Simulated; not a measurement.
An input:

```yaml
crystal:
  lattice:
    - [4.5812504304, 0.0, 0.0]
    - [-2.2906252152, 3.9674792538, 0.0]
    - [0.0, 0.0, 2.8319712813]
  atoms:
    - { symbol: Ti, position: [0.0, 0.0, 0.0] }
    - { symbol: Ti, position: [0.3333333333, 0.6666666667, 0.5] }
    - { symbol: Ti, position: [0.6666666667, 0.3333333333, 0.5] }
hamiltonian:
  xc: pbe
  pseudopotentials:
    kind: paw
    paw:
      Ti: "pseudopotentials/Ti.paw"
basis:
  ecutwfc: 420
  fft_grid_basis: typed
kpoints:
  mp_grid: { grid: [11, 11, 15], shift: [0, 0, 0] }
magnetization:
  spin_polarized: false
scf:
  occupations: { method: fermi_dirac, width: 0.1 }
output:
  write_density: true
  write_potential: true
  elf: true
  volumetric_format: npy
```

and its output:

```
Engine: dft, x86_64-unknown-linux-gnu
Pseudopotentials: kind: paw
Pseudopotential: Ti, paw, valence charge 12, recommended cutoff 420 eV (normal) 
Functional definition: PBE
  parameter kappa = 0.804
  parameter beta = 0.06672455060314922
  exchange = pbe_x(kappa = kappa, mu = beta*pi^2/3)
  correlation = pbe_c(beta = beta)
Crystal: 3 atoms, lattice volume = 51.474 Å³
Basis set: ecut = 420 eV, 987 PW (Γ)
Bands: 22, of which v1, the nominal top of the filled ones, is band 18 counted from 1 (17 counted from 0)
Symmetry: 24 space group operations
Space group: P6/mmm (ITA 191), of the structure as read, at distance tolerance 3.7e-5 Å
k-points: 128 of 1815
Non-local potential: Ti, projectors of the file, l = 0: 3, l = 1: 2, l = 2: 3, l = 3: 1
PAW form: soft (Blöchl's): semilocal exchange-correlation on the pseudo side does not see the compensation charge
PAW one-centre angular grid: Ti, 590 points (default); XC on 64 Gauss nodes
Initial density: superposition of atomic densities (neutral atoms: chi_scale 0, normalization atom), corrected by the library's trained network
Initial wavefunctions: pseudopotential atomic-orbital guess
Functional: x = pbe(κ = 0.804, μ = 0.2195149727645171), c = pbe(β = 0.06672455060314922)
SCF iter   1: F=—  HF=-7499.075050 eV  |F-HF|=—  |Δ(HF+E_count)|=         —  Δρ=9.71e-3  dr2=6.09e-2  ethr=1.77e-3  ⟨swp⟩=3.9  Hψ=9373  notcnv=0
SCF iter   2: F=—  HF=-7499.068482 eV  |F-HF|=—  |Δ(HF+E_count)|=   6.57e-3  Δρ=5.80e-3  dr2=2.60e-2  ethr=1.69e-4  ⟨swp⟩=1.0  Hψ=3840  notcnv=0
SCF iter   3: F=—  HF=-7499.065482 eV  |F-HF|=—  |Δ(HF+E_count)|=   3.00e-3  Δρ=5.41e-4  dr2=2.78e-4  ethr=7.21e-5  ⟨swp⟩=2.0  Hψ=3360  notcnv=0
SCF iter   4: F=—  HF=-7499.065486 eV  |F-HF|=—  |Δ(HF+E_count)|=   4.00e-6  Δρ=2.11e-4  dr2=4.95e-5  ethr=7.73e-7  ⟨swp⟩=2.0  Hψ=3664  notcnv=0
SCF iter   5: F=—  HF=-7499.065483 eV  |F-HF|=—  |Δ(HF+E_count)|=   3.25e-6  Δρ=8.23e-5  dr2=5.39e-6  ethr=1.38e-7  ⟨swp⟩=1.5  Hψ=2879  notcnv=0
SCF iter   6: F=—  HF=-7499.065482 eV  |F-HF|=—  |Δ(HF+E_count)|=   7.34e-7  Δρ=2.20e-5  dr2=4.34e-7  ethr=1.50e-8  ⟨swp⟩=1.7  Hψ=2950  notcnv=0
SCF iter   7: F=-7499.065482 eV  HF=-7499.065482 eV  |F-HF|=5.90e-9  |Δ(HF+E_count)|=   5.00e-8  Δρ=2.83e-6  dr2=6.92e-9  ethr=2.78e-10  ⟨swp⟩=2.2  Hψ=5924  notcnv=0
SCF 1 converged in 7 iterations: F = -7499.065482 eV  dr2 = 6.92e-9
SCF converged after 7 iterations
Free energy (F): -7499.065482 eV
Harris-Foulkes:  -7499.065482 eV  (|F-HF|=5.90e-9)
Internal energy: -7498.960789 eV  (E = F + TS)
E sigma→0 (E₀):  -7499.013135 eV
Entropy (-TS):   -0.104693 eV (-34.898 meV/atom)
Fermi energy:    13.438463 eV
--- Per-component energies (eV) ---
  E_band       = -466.395677
  E_kinetic    = 818.019518
  E_local      = -2428.469448  (includes V_loc(G=0)·N_el)
  E_nonlocal   = 24.584487
  E_hartree    = 999.402750
  E_xc         = -292.651771
  E_vxc        = -366.158411  (∫ρ·V_xc dr)
  E_paw        = -3143.077075  (= ΣΔE_a)
  E_vpaw       = -513.176694  (= ΣTr[D̂ρ^β])
  E_aug_tail   = 0.000369  (compensation charges beyond the density's cutoff)
  E_ewald      = -3476.769619
  E_smearing   = -0.104693  (= −TS)
  E_closure    = 0.000000  (closes the sum)
  Σ components = -7499.065482   (vs F -7499.065482, Δ=0.00e0)
--- Band table (eV; the first three rows and the last of 128) ---
  k-point 0: bands = ["-43.3684", "-43.1298", "-42.9681", "-19.6943", "-19.6943", "-19.6118", "-19.6118", "-19.3212", "-19.1337", "-19.0563", "-19.0208", "-19.0208", "7.3780", "11.5235", "12.7540", "12.7540", "12.8386", "12.8386", "13.4284", "14.1420", "14.7539", "14.7539"]
  k-point 1: bands = ["-43.3655", "-43.1280", "-42.9658", "-19.6901", "-19.6901", "-19.6091", "-19.6091", "-19.3394", "-19.1559", "-19.0748", "-19.0211", "-19.0211", "7.4789", "11.6026", "12.6877", "12.6877", "12.7909", "12.7909", "13.5609", "14.2276", "14.7154", "14.7154"]
  k-point 2: bands = ["-43.3571", "-43.1229", "-42.9594", "-19.6780", "-19.6780", "-19.6017", "-19.6017", "-19.3906", "-19.2183", "-19.1267", "-19.0222", "-19.0222", "7.7750", "11.8184", "12.5030", "12.5030", "12.6588", "12.6588", "13.9492", "14.4825", "14.6553", "14.6553"]
  k-point 127: bands = ["-43.2993", "-43.0120", "-42.9941", "-19.8474", "-19.7189", "-19.6832", "-19.4884", "-19.4559", "-19.4375", "-19.3240", "-19.2581", "-18.9617", "10.8525", "11.8268", "12.1189", "12.3085", "12.4770", "12.5558", "13.8316", "14.1243", "14.3304", "14.4781"]
```

Command:

```sh
dft run input.yaml --threads 1 --pin off --max-ram 3584MiB --backend cpu --events-out ev --progress --plain --runs-dir out
```

On 1 thread of Intel(R) Xeon(R) Platinum 8259CL CPU @ 2.50GHz (Skylake/Cascade Lake) (shared host) this took about 9 s of wall time and 9 s of CPU time.
